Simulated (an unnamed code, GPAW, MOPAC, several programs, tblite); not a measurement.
# BP (a single layer) from cheap methods to r2SCAN, part 2 of 2

Aim: run BP as a single layer in vacuum through methods of unlike cost and see what each gets.

Several programs; a static lattice, no spin polarisation.

### Step 5. GFN2-xTB (tight binding, tblite 0.8.0)

The input, run.py:

```python
import json
from ase import Atoms
from ase.build import make_supercell
from ase.units import Bohr, GPa, Hartree
from tblite.interface import Calculator

atoms = Atoms(['B', 'P'],
              cell=[[3.2037641, 0.0, 0.0], [-1.60188205, 2.7745411, 0.0], [0.0, 0.0, 24.6]],
              scaled_positions=[[0.333333333, 0.666666667, 0.333333333], [0.666666667, 0.333333333, 0.333333333]],
              pbc=True)
cluster = make_supercell(atoms, [[3, 0, 0], [0, 3, 0], [0, 0, 1]])
calc = Calculator('GFN2-xTB', cluster.numbers, cluster.positions / Bohr, lattice=cluster.cell[:] / Bohr, periodic=cluster.pbc)
calc.set('temperature', 0.02 / Hartree)
calc.set('max-iter', 150)
res = calc.singlepoint()
levels = res.get('orbital-energies') * Hartree
nv = round(res.get('orbital-occupations').sum() / 2)
cells = len(cluster) // len(atoms)
out = {'energy_per_cell': res.get('energy') * Hartree / cells, 'homo': levels[nv - 1], 'lumo': levels[nv],
       'stress': (-res.get('virial') * Hartree / cluster.get_volume() / GPa).tolist(), 'charges': res.get('charges')[:len(atoms)].tolist(), 'electrons': 2 * nv / cells}
json.dump(out, open('results.json', 'w'))
for key, value in out.items():
    print(key, value)
```

Command:

```
$ python run.py
```

The log of the run:

```text
------------------------------------------------------------
  cycle        total energy    energy error   density error
------------------------------------------------------------
      1     -33.33905181282  -3.3640346E+01   3.7335635E-01
      2     -33.73861436938  -3.9956256E-01   2.3410769E-01
      3     -33.77944345834  -4.0829089E-02   8.5367933E-02
      4     -33.78452171326  -5.0782549E-03   5.4768970E-02
      5     -33.75849515891   2.6026554E-02   5.8437403E-02
      6     -33.78626392488  -2.7768766E-02   1.8753923E-03
      7     -33.78610148653   1.6243835E-04   4.4572827E-03
      8     -33.78624928202  -1.4779549E-04   1.4654214E-03
      9     -33.78626490995  -1.5627926E-05   1.2355428E-04
     10     -33.78626490575   4.1976946E-09   1.4577236E-04
     11     -33.78626501439  -1.0863864E-07   8.9472519E-05
     12     -33.78626507749  -6.3107095E-08   6.7068594E-06
------------------------------------------------------------

energy_per_cell -102.15234459392333
homo -8.531576806807042
lumo -7.703386581092783
stress [[0.19095237420371344, -2.1609775035354315e-06, -2.5572316677779066e-16], [-2.1609775033805075e-06, 0.19094985812753204, -3.6046930173765857e-16], [-2.5572316677779066e-16, -3.6046930173765857e-16, 0.013655155361082099]]
charges [0.23242132204010635, -0.23242341196636712]
electrons 8.0
```

Gap 0.83 eV. The 18 atoms of the cluster fold only a few k-points onto the zone centre, so gap and energy may not be converged in the cluster's size.

### Step 6. coarse PBE (low cutoff and mesh, the unnamed code)

The input, input.yaml:

```yaml
crystal:
  lattice:
    - [3.2037641026, 0.0, 0.0]
    - [-1.6018820513, 2.7745411006, 0.0]
    - [0.0, 0.0, 24.6]
  atoms:
    - { symbol: B, position: [0.3333333333, 0.6666666667, 0.3333333333] }
    - { symbol: P, position: [0.6666666667, 0.3333333333, 0.3333333333] }
  periodic: [true, true, false]
kpoints:
  mp_grid: { grid: [6, 6, 1] }
  band_path:
    path: [[0.0, 0.0, 0.0], [0.5, 0.0, 0.0], [0.3333333333, 0.3333333333, 0.0]]
    npoints: 1
hamiltonian:
  xc: pbe
scf:
  occupations: { method: fermi_dirac, width: 0.02 }
  n_extra_bands: 4
output:
  forces: true
  stress: true
  eigenvalues: true
basis:
  ecutwfc: 260
```

Command:

```
$ dft run input.yaml --threads 2 --pin off --max-ram 2764MiB --backend cpu --events-out ev --progress --plain --runs-dir out
```

The log of the run (excerpt; [...] marks lines left out):

```text
Warning: basis.ecutwfc = 260 eV is below the records' recommended 420 eV, and the density's cutoff is lower with it unless basis.ecutrho_ratio is high enough to keep the records' density cutoff: compare with a run at a higher cutoff
Warning: RAYON_NUM_THREADS=2 ignored (pool sized by the plan → 2); use --threads N
scf.n_extra_bands = 4 over 4 filled bands (N_el = 8.0): the run solves 8 bands
[...]
Pseudopotentials: kind: paw
Pseudopotential: B, paw, valence charge 3, recommended cutoff 420 eV (normal), B.paw
Pseudopotential: P, paw, valence charge 5, recommended cutoff 420 eV (normal), P.paw
Functional definition: PBE
[...]
Crystal: 2 atoms, lattice volume = 218.669 Å³
Basis set: ecut = 260 eV, 2111 PW (Γ), exchange–correlation on 36×36×270 points (8 copies of the dense FFT grid, shifted against one another)
Bands: 8, of which v1, the nominal top of the filled ones, is band 4 counted from 1 (3 counted from 0)
Symmetry: 12 space group operations
Space group: P-6m2 (ITA 187), of the structure as read, at distance tolerance 6.0e-5 Å
k-points: 7 of 36 (time reversal used)
[...]
SCF iter   1: F=—  HF=-911.434429 eV  |F-HF|=—  |Δ(HF+E_count)|=         —  Δρ=1.58e-3  dr2=1.44e-3  ethr=1.77e-3  ⟨swp⟩=9.1  Hψ=670  notcnv=0
[...]
SCF iter   6: F=-911.438697 eV  HF=-911.438697 eV  |F-HF|=4.42e-8  |Δ(HF+E_count)|=   9.66e-8  Δρ=4.82e-6  dr2=6.67e-8  ethr=1.25e-9  ⟨swp⟩=8.9  Hψ=459  notcnv=0
[...]
NSCF: frozen V_eff on 3 k-points
SCF converged after 6 iterations
Free energy (F): -911.438697 eV
[...]
E sigma→0 (E₀):  -911.438697 eV
Fermi energy:    -4.662681 eV
[...]
--- Forces (eV/Å), atoms counted from 1 ---
  atom   1  B      0.00000000    -0.00000000     0.00000000
  atom   2  P     -0.00000000    -0.00000000     0.00000000
[...]
--- 2D stress c σ (N/m, compression-positive) ---
        1.021907       0.000000       0.000000
        0.000000       1.021907       0.000000
        0.000000       0.000000       0.000000
  P = ½ c Tr σ = 1.0219 N/m
--- Band table (eV; the first three rows and the last of 7) ---
  k-point 0: bands = ["-18.8231", "-9.2896", "-6.7673", "-6.7673", "-1.3722 (-1.3722°)", "-0.4318", "-0.4318", "-0.2800"]
[...]
  ° read free of the cell's end (the report's vacuum.weakly_bound_levels)
```

It took 1.5 s on 2 threads of Arm Neoverse N1, shared host; peak memory 0.33 GiB.

Gap 0.90 eV.

### Step 7. PBE (plane waves, the unnamed code)

Changes to input.yaml since step 6:

```diff
@@ -10,3 +10,3 @@
 kpoints:
-  mp_grid: { grid: [6, 6, 1] }
+  mp_grid: { grid: [12, 12, 1] }
   band_path:
@@ -17,3 +17,3 @@
 scf:
-  occupations: { method: fermi_dirac, width: 0.02 }
+  occupations: { method: fixed }
   n_extra_bands: 4
@@ -23,3 +23 @@
   eigenvalues: true
-basis:
-  ecutwfc: 260
```

Command:

```
$ dft run input.yaml --threads 2 --pin off --max-ram 2764MiB --backend cpu --events-out ev --progress --plain --runs-dir out
```

The log of the run (excerpt; [...] marks lines left out):

```text
Warning: RAYON_NUM_THREADS=2 ignored (pool sized by the plan → 2); use --threads N
scf.n_extra_bands = 4 over 4 filled bands (N_el = 8.0): the run solves 8 bands
[...]
Pseudopotentials: kind: paw
Pseudopotential: B, paw, valence charge 3, recommended cutoff 420 eV (normal), B.paw
Pseudopotential: P, paw, valence charge 5, recommended cutoff 420 eV (normal), P.paw
Functional definition: PBE
[...]
Crystal: 2 atoms, lattice volume = 218.669 Å³
Basis set: ecut = 420 eV, 4355 PW (Γ), exchange–correlation on 48×48×360 points (8 copies of the dense FFT grid, shifted against one another)
Bands: 8, of which v1, the nominal top of the filled ones, is band 4 counted from 1 (3 counted from 0)
Symmetry: 12 space group operations
Space group: P-6m2 (ITA 187), of the structure as read, at distance tolerance 6.0e-5 Å
k-points: 19 of 144 (time reversal used)
[...]
NSCF: frozen V_eff on 3 k-points
SCF converged after 7 iterations
an eigenvalue changed by more than its tolerance at an iteration that met the thresholds in force, so the SCF went on 1 time: the last check found none over its tolerance
Free energy (F): -911.682738 eV
[...]
E sigma→0 (E₀):  -911.682738 eV
Fermi energy:    -5.107760 eV
[...]
--- Forces (eV/Å), atoms counted from 1 ---
  atom   1  B      0.00000000    -0.00000000     0.00000000
  atom   2  P      0.00000000     0.00000000     0.00000000
[...]
--- 2D stress c σ (N/m, compression-positive) ---
        0.599766      -0.000000       0.000000
       -0.000000       0.599766       0.000000
        0.000000       0.000000       0.000000
  P = ½ c Tr σ = 0.5998 N/m
--- Band table (eV; the first three rows and the last of 19) ---
  k-point 0: bands = ["-18.8369", "-9.2848", "-6.7662", "-6.7662", "-1.3649 (-1.3650°)", "-0.4351", "-0.4351", "-0.2435"]
[...]
  ° read free of the cell's end (the report's vacuum.weakly_bound_levels)
```

Wall time 5.8 s (2 threads of Arm Neoverse N1, shared host); peak memory 0.41 GiB.

Gap 0.89 eV.

### Step 8. r2SCAN (plane waves, the unnamed code)

Changes to input.yaml since step 7:

```diff
@@ -15,3 +15,3 @@
 hamiltonian:
-  xc: pbe
+  xc: r2scan
 scf:
```

Command:

```
$ dft run input.yaml --threads 2 --pin off --max-ram 2764MiB --backend cpu --events-out ev --progress --plain --runs-dir out
```

The log of the run (excerpt; [...] marks lines left out):

```text
Warning: RAYON_NUM_THREADS=2 ignored (pool sized by the plan → 2); use --threads N
scf.n_extra_bands = 4 over 4 filled bands (N_el = 8.0): the run solves 8 bands
[...]
Pseudopotentials: kind: paw
Pseudopotential: B, paw, valence charge 3, recommended cutoff 500 eV (meta_gga), B.paw
Pseudopotential: P, paw, valence charge 5, recommended cutoff 500 eV (meta_gga), P.paw
Functional definition: r2SCAN
[...]
Crystal: 2 atoms, lattice volume = 218.669 Å³
Basis set: ecut = 500 eV, 5519 PW (Γ), exchange–correlation on 96×96×720 points (64 copies of the dense FFT grid, shifted against one another)
Bands: 8, of which v1, the nominal top of the filled ones, is band 4 counted from 1 (3 counted from 0)
Symmetry: 12 space group operations
Space group: P-6m2 (ITA 187), of the structure as read, at distance tolerance 6.0e-5 Å
k-points: 19 of 144 (time reversal used)
[...]
NSCF: frozen V_eff on 3 k-points
SCF converged after 7 iterations
an eigenvalue changed by more than its tolerance at an iteration that met the thresholds in force, so the SCF went on 1 time: the last check found none over its tolerance
Free energy (F): -915.845882 eV
[...]
E sigma→0 (E₀):  -915.845882 eV
Fermi energy:    -5.261004 eV
[...]
--- Forces (eV/Å), atoms counted from 1 ---
  atom   1  B      0.00000000     0.00000000     0.00000000
  atom   2  P     -0.00000000     0.00000000     0.00000000
[...]
--- 2D stress c σ (N/m, compression-positive) ---
        0.002569       0.000000       0.000000
        0.000000       0.002569       0.000000
        0.000000       0.000000       0.000000
  P = ½ c Tr σ = 0.0026 N/m
--- Band table (eV; the first three rows and the last of 19) ---
  k-point 0: bands = ["-19.7177", "-9.6532", "-6.9917", "-6.9917", "-1.0812 (-1.0813°)", "-0.2799", "-0.2799", "0.0320"]
[...]
  ° read free of the cell's end (the report's vacuum.weakly_bound_levels)
```

Run time: 15 s. Hardware: 2 threads of Arm Neoverse N1, shared host; peak memory 0.78 GiB.

Gap 1.08 eV.

### Step 9. The ladder

Run the same way but not shown above: PBE/single-zeta, GLLB-SC.

Gap and time are those of the single point on the reference cell. Times are rough (shared host). GLLB-SC's gap includes its derivative discontinuity.

```csv
method,kind,gap (eV),atoms computed,CPU time
PM6,semi-empirical,4.53,18,-
PM7,semi-empirical,2.06,18,-
GFN1-xTB (tblite),tight binding,0.72,18,-
GFN2-xTB (tblite),tight binding,0.83,18,-
PBE/single-zeta,small basis,1.13,2,-
coarse PBE,low cutoff and mesh,0.90,2,2.8 s
GLLB-SC,model potential,1.59,2,-
PBE,plane waves,0.89,2,11 s
r2SCAN,plane waves,1.08,2,30 s
```

### Step 10. Results

What follows sums up all 2 parts.

| quantity | value |
| --- | --- |
| r2SCAN | gap 1.08 eV |
| gap: nearest and farthest of the other methods | PBE/single-zeta (+0.05 eV), PM6 (+3.45 eV) |

What this shows: Among the 7 methods compared for the gap (full PBE left aside), PBE/single-zeta is nearest to r2SCAN and PM6 farthest. A minimal basis or a coarse cutoff and mesh shifts results by its own error, so closeness to r2SCAN can be chance. Cluster runs see only the k-points that fold onto the zone centre, so their gaps can miss the band edges. GLLB-SC is compared with its derivative discontinuity added. r2SCAN is a yardstick, not the truth: it usually gives gaps below the measured ones.
